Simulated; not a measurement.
Settings compared: PaBr₄

Input:

```yaml
crystal:
  lattice:
    - [-4.377789, 4.377789, 3.909543]
    - [4.377789, -4.377789, 3.909543]
    - [4.377789, 4.377789, -3.909543]
  atoms:
    - { symbol: Br, position: [0.352, 0.795, 0.557] }
    - { symbol: Br, position: [0.795, 0.738, 0.443] }
    - { symbol: Br, position: [0.738, 0.795, 0.943] }
    - { symbol: Br, position: [0.795, 0.352, 0.057] }
    - { symbol: Br, position: [0.648, 0.205, 0.443] }
    - { symbol: Br, position: [0.205, 0.648, 0.943] }
    - { symbol: Br, position: [0.262, 0.205, 0.057] }
    - { symbol: Br, position: [0.205, 0.262, 0.557] }
    - { symbol: Pa, position: [0.125, 0.875, 0.25] }
    - { symbol: Pa, position: [0.875, 0.125, 0.75] }
  symmetry: { tolerance: 0.0003 }
kpoints:
  mp_grid: { grid: [3, 3, 3], shift: [0, 0, 0] }
magnetization:
  spin_polarized: false
scf:
  occupations: { method: fermi_dirac }
hamiltonian:
  pseudopotentials: { kind: paw }
  xc: pbe
basis:
  ecutwfc: 420
output:
  forces: true
  stress: true
  eigenvalues: true
```

Launch command:

```bash
dft run input.yaml --threads 1 --pin off --max-ram 2560MiB --backend cpu --events-out ev --progress --plain --runs-dir out
```

Origin of the cell: a known structure type with other elements, at an estimated volume, so it need not be a known compound.

The smearing width isn't typed, so it takes its default of 0.1 eV.

Output of this run (shortened):

```
SCF iter   1: F=—  HF=-49575.129690 eV  Δρ=3.02e-3  dr2=6.70e-3
SCF iter   2: F=—  HF=-49575.154783 eV  Δρ=5.49e-4  dr2=7.13e-4
SCF iter   3: F=—  HF=-49575.155144 eV  Δρ=5.59e-4  dr2=9.17e-4
SCF iter   4: F=—  HF=-49575.154891 eV  Δρ=1.35e-4  dr2=4.56e-5
SCF iter   5: F=—  HF=-49575.154786 eV  Δρ=5.67e-5  dr2=9.23e-6
SCF iter   6: F=—  HF=-49575.154786 eV  Δρ=3.16e-5  dr2=6.11e-6
SCF iter   7: F=—  HF=-49575.154786 eV  Δρ=1.38e-5  dr2=9.60e-7
SCF iter   8: F=—  HF=-49575.154786 eV  Δρ=5.63e-6  dr2=1.34e-7
SCF iter   9: F=-49575.154786 eV  HF=-49575.154786 eV  Δρ=9.99e-7  dr2=2.38e-9
SCF 1 converged in 9 iterations: F = -49575.154786 eV  dr2 = 2.38e-9
SCF converged after 9 iterations
Free energy (F): -49575.154786 eV
Harris-Foulkes:  -49575.154786 eV  (|F-HF|=3.20e-10)
Internal energy: -49574.564883 eV  (E = F + TS)
E sigma→0 (E₀):  -49574.859834 eV
Entropy (-TS):   -0.589902 eV (-58.990 meV/atom)
Fermi energy:    7.405343 eV
--- Per-component energies (eV) ---
  E_band       = -256.750882
  E_kinetic    = 1564.321037
  E_local      = -3272.861438  (includes V_loc(G=0)·N_el)
  E_nonlocal   = 962.529194
  E_hartree    = 988.894205
  E_xc         = -2581.474664
  E_vxc        = -1178.896604  (∫ρ·V_xc dr)
  E_paw        = -42905.419723  (= ΣΔE_a)
  E_vpaw       = -309.633079  (= ΣTr[D̂ρ^β])
  E_aug_tail   = 0.000005  (compensation charges beyond the density's cutoff)
  E_ewald      = -4330.553499
  E_smearing   = -0.589902  (= −TS)
  Σ components = -49575.154786   (vs F -49575.154786, Δ=0.00e0)
--- Forces (eV/Å), atoms counted from 1 ---
  atom   1  Br     0.000000     0.450089    -0.159247
  atom   2  Br    -0.450089     0.000000    -0.159247
  atom   3  Br     0.000000    -0.450089    -0.159247
[… 2 lines left out …]
  atom   6  Br    -0.450089    -0.000000     0.159247
  atom   7  Br    -0.000000     0.450089     0.159247
  atom   8  Br     0.450089     0.000000     0.159247
  atom   9  Pa    -0.000000     0.000000     0.000000
  atom  10  Pa     0.000000     0.000000    -0.000000
  max |Σ_I F_I| component: 5.55e-17 eV/Å
--- Stress (GPa, compression-positive) ---
        3.967271       0.000000       0.000000
        0.000000       3.967271      -0.000000
        0.000000      -0.000000       2.908308
  P = ⅓ Tr σ = 3.6143 GPa (36.143 kbar)
```

The same input was run again with these changes:

1. `scf.occupations.width` default → 0.005
2. `hamiltonian.pseudopotentials` { kind: paw } → { kind: paw, source: jth }; `accuracy` default → low
3. `basis.xc_grid` default → 2; `scf.convergence.dr2_threshold` default → 1.0e-06; `scf.eigensolver.kind` default → davidson; `basis.precision` default → f64

| run | end | SCF iterations | P (GPa) | max force component (eV/Å) | moment (μB) | ΔE(σ→0) (meV/atom) |
| --- | --- | --- | --- | --- | --- | --- |
| base | converged | 9 | 3.61 | 0.450 | – | 0 |
| 1 | converged | 12 | 3.46 | 0.434 | – | 12.86 |
| 2 | input refused | 0 | – | – | – | – |
| 3 | converged | 8 | 3.61 | 0.450 | – | 0.00 |

Energies are compared only where functional, datasets, charge and starting cell are the same.

Caveats of the base run: no spin-orbit coupling, though heavy elements are present; the k mesh is coarse if the cell is a metal.

Run 3: the SCF threshold is loose for forces.

The base run took 9.3 s on 1 thread of Arm Neoverse V1, with other jobs on the host, peak memory 0.51 GiB, from the program's own first density.
